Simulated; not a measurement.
# ¹⁷O NMR of the central transition in K2ThMo3O12

Cell: a measured structure from the Crystallography Open Database (COD), ions relaxed with PBE at fixed cell.

Space group C2/c (No. 15); a = 17.6490, b = 12.1430, c = 5.3688 Å, β = 105.76°.

```csv
site,Wyckoff,site symmetry,x,y,z
K,8f,1,0.6673,0.8778,0.9229
Th,4e,2,0.5000,0.3716,0.2500
Mo7,4e,2,0.5000,0.1427,0.7500
Mo9,8f,1,0.8430,0.8889,0.6017
O13,8f,1,0.9257,0.9603,0.8485
O17,8f,1,0.4257,0.0601,0.5646
O21,8f,1,0.7746,0.9718,0.3884
O25,8f,1,0.7929,0.7996,0.7501
O29,8f,1,0.4575,0.2271,0.9608
O33,8f,1,0.6093,0.6883,0.6013
```

One atom of each set is listed; the run and its k-mesh use a cell of 36 atoms with edges of 10.71, 10.71, 5.37 Å.

The numbers come from a DFT calculation (r2SCAN, plane waves and PAW, scalar-relativistic, 500 eV cutoff, Γ-centred 2×2×4 k-points, Fermi–Dirac smearing 0.02 eV).

¹⁷O has I = 5/2 and Q = -25.58 mb (Pyykkö 2018); at 11.7 T its Larmor frequency is ν₀ = 67.6 MHz. Only the quadrupole interaction is simulated: positions count from each site's isotropic chemical shift, and J coupling is left out, as are shift anisotropy and dipolar coupling, which fast spinning averages.

**Question.** Simulate the second-order pattern (fast magic-angle spinning, Gaussian broadening 0.06 kHz) of site O13 (1 Mo at 1.89 Å, 2 Th at 2.45–2.56 Å; also 1 Mo at 2.90 Å).

**Answer.** The calculation gives C_Q = -2.34 MHz and η = 0.21, so ν_Q = 0.350 MHz and the centre of gravity lies at -7.28 ppm (-0.492 kHz).

(offset (kHz), height): (-1.269, 0), (-1.216, 4), (-1.163, 8), (-1.109, 8), (-1.056, 8), (-1.003, 9), (-0.950, 9), (-0.897, 10), (-0.844, 26), (-0.790, 51), (-0.737, 77), (-0.684, 85), (-0.631, 66), (-0.578, 59), (-0.525, 57), (-0.471, 57), (-0.418, 59), (-0.365, 65), (-0.312, 79), (-0.259, 100), (-0.205, 83), (-0.152, 62), (-0.099, 24), (-0.046, 1)

At O13 V_zz points along its shortest bond, to Mo (within 9°).

The largest force is 0.5 eV/Å, so the atoms aren't at the calculated equilibrium and relaxing them would move these values. Without spin–orbit coupling the gradients at and beside Th can be off by some per cent, at some sites by more.

The run took 2.4 min of wall time (2.4 min of CPU time) and 2.4 GiB at its peak, on 1 thread of Intel Xeon 6975P-C (Granite Rapids) (x86_64; 16 cores open to the job, memory cap 3.0 GiB, no GPU), a shared host with a load of 0.6 a core.
